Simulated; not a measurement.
Computed with DFT PBE, scalar-relativistic, plane waves, PAW. All cells share a 420 eV cutoff and Γ-centred k meshes spaced about 0.3 Å⁻¹ or finer (0.25 for metals, 2π included). No spin polarisation.

Relaxed structures of B₆C, with energies over the first row. Coordination counts B atoms around C (those within 1.25 times the shortest such distance or 1.15 times the sum of covalent radii, 1.27 where that leaves under three; a slash parts the counts of unlike sites).

```csv
#,form,sites,V (Å³/atom),coordination,ΔE (meV/atom)
1,R-3m,"B 18h, 18h; C 6c",7.8,C 3,0
2,Cm,"B 2a, 2a, 2a, 2a, 4b, 4b, 4b, 4b; C 2a, 2a",7.2,C 4/6,81
```

A further structure, relaxed alike:

```
B C
1.0
     2.82108    1.62875    3.66001
    -2.82108    1.62875    3.66001
     0.00000   -3.25750    3.66001
B C
12 2
Direct
  0.00880 0.00880 0.32086
  0.78411 0.78411 0.32366
  0.99120 0.99120 0.67914
  0.21589 0.21589 0.67634
  0.67914 0.99120 0.99120
  0.67634 0.21589 0.21589
  0.32086 0.00880 0.00880
  0.32366 0.78411 0.78411
  0.99120 0.67914 0.99120
  0.21589 0.67634 0.21589
  0.00880 0.32086 0.00880
  0.78411 0.32366 0.78411
  0.42128 0.42128 0.42128
  0.57872 0.57872 0.57872
```

Problem. Where does it fall in the ranking, and at what energy?

Solution. It falls between rows 1 and 2, 50 meV/atom above row 1, with space group R-3m (No. 166) and 7.2 Å³/atom. Counting B atoms around C, this cell and row 1 both have C 3. This cell holds B–B bonds in all directions (shortest 1.70 Å) and C–C pairs (shortest 1.73 Å); row 1 holds B–B bonds in all directions (shortest 1.71 Å). B on its first site is surrounded by 6 B at 1.70–1.79 Å; B on its second site has 1 C at 1.60 Å, 3 B at 1.75–1.79 Å and 2 B at 1.93 Å; around C lie 3 B at 1.60 Å and 1 C at 1.73 Å.

Trial moments fell under 0.15 μB along the way in R-3m and Cm; another start might hold them. With atoms moved at random, row 1 came back. Row 2 and the further cell had no clear such test and can be saddle points. The part of the Crystallography Open Database at hand lists B6C in space group No. 63, which no cell shown has.

Wall time of the runs, where recorded: PBE single point (6 runs, 14 atoms), 31 to 41 s each on one thread; PBE cell relaxation (3 runs, 14 atoms), 36 s to 6 min each on one thread; PBE phonon run, 8.4 min on 3 threads. They ran on Arm Neoverse V1. Launch command of the longest: `dft run input.yaml --threads 3 --pin off --max-ram 7680MiB --backend cpu --events-out ev --progress --plain --runs-dir out`. Each time covers all that its run computed. The hosts were shared with other jobs. The program was a development build.
